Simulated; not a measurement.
Theory: DFT PBE, scalar-relativistic, plane waves, PAW. All cells share a 420 eV cutoff and Γ-centred k meshes spaced about 0.3 Å⁻¹ or finer (0.25 for metals, 2π included). Collinear spin where magnetic atoms keep a moment.

Temperature and zero-point effects are left out.

Compare these two cells of TaNb2O5, each relaxed at this level.

A. (no moments)

```cif
data_structure
_symmetry_space_group_name_H-M 'C2/m'
_symmetry_Int_Tables_number 12
_cell_length_a 9.1282
_cell_length_b 4.1907
_cell_length_c 6.6466
_cell_angle_alpha 90.000
_cell_angle_beta 132.405
_cell_angle_gamma 90.000
_cell_volume 187.74
loop_
_atom_site_label
_atom_site_type_symbol
_atom_site_symmetry_multiplicity
_atom_site_Wyckoff_symbol
_atom_site_fract_x
_atom_site_fract_y
_atom_site_fract_z
_atom_site_occupancy
Ta1 Ta 2 a 0.00000 0.00000 0.00000 1
Nb1 Nb 4 i 0.18792 0.00000 0.59859 1
O1 O 2 b 0.00000 0.50000 0.00000 1
O2 O 4 i 0.19820 0.50000 0.61364 1
O3 O 4 i 0.90639 0.00000 0.19454 1
```

B. (ferromagnetic moments up to 0.5 μB)

```cif
data_structure
_symmetry_space_group_name_H-M 'R-3m:H'
_symmetry_Int_Tables_number 166
_cell_length_a 3.6585
_cell_length_b 3.6585
_cell_length_c 21.7819
_cell_angle_alpha 90.000
_cell_angle_beta 90.000
_cell_angle_gamma 120.000
_cell_volume 252.48
loop_
_atom_site_label
_atom_site_type_symbol
_atom_site_symmetry_multiplicity
_atom_site_Wyckoff_symbol
_atom_site_fract_x
_atom_site_fract_y
_atom_site_fract_z
_atom_site_occupancy
Ta1 Ta 3 b 0.66667 0.33333 0.83333 1
Nb1 Nb 6 c 0.00000 0.00000 0.70523 1
O1 O 6 c 0.66667 0.33333 0.73377 1
O2 O 6 c 0.00000 0.00000 0.80412 1
O3 O 3 a 0.00000 0.00000 0.00000 1
```

Question: Which would you expect to be lower, and how large is the difference?

Answer: A is lower, by 143 meV/atom. A has space group C2/m (No. 12), 11.7 Å³/atom and no gap on its mesh; B has space group R-3m (No. 166), 10.5 Å³/atom and no gap. Counting O atoms around Nb and Ta (those within 1.25 times the shortest such distance or 1.15 times the sum of covalent radii), A has Ta 6, Nb 6 and B has Ta 8, Nb 8. Their magnetic states differ too. The lower one is the more open, so pressure narrows the difference. Both come from trial cells of a structure search, whose lowest cell (Cm, 11.9 Å³/atom) lies 14 meV/atom below the lower of the two.

These runs have no spin–orbit coupling, which can matter for Ta. In C2/m an odd number of electrons in the primitive cell allows no gap without spin; a larger cell or a magnetic state could open one. Another magnetic order may lie lower. Trial moments fell under 0.15 μB along the way in C2/m; another start might hold them. With atoms moved at random, A (by 14 meV/atom) fell into a lower structure. B had no clear such test and can be a saddle point. Some candidate types were left out of the draw beforehand, so a known form may be missing.

Wall time of the runs, where recorded: PBE single point (2 runs, 8 atoms), 37 to 40 s each on one thread; PBE cell relaxation (3 runs, 8 atoms), 3 to 7.8 min each on one thread; PBE phonon run, 58 min on 3 threads. They ran on Intel Xeon at 2.7 GHz. Launch command of the longest: `dft run input.yaml --threads 3 --pin off --max-ram 7680MiB --backend cpu --events-out ev --progress --plain --runs-dir out`. This isn't a like-for-like benchmark. The hosts were shared with other jobs. The program was a development build.
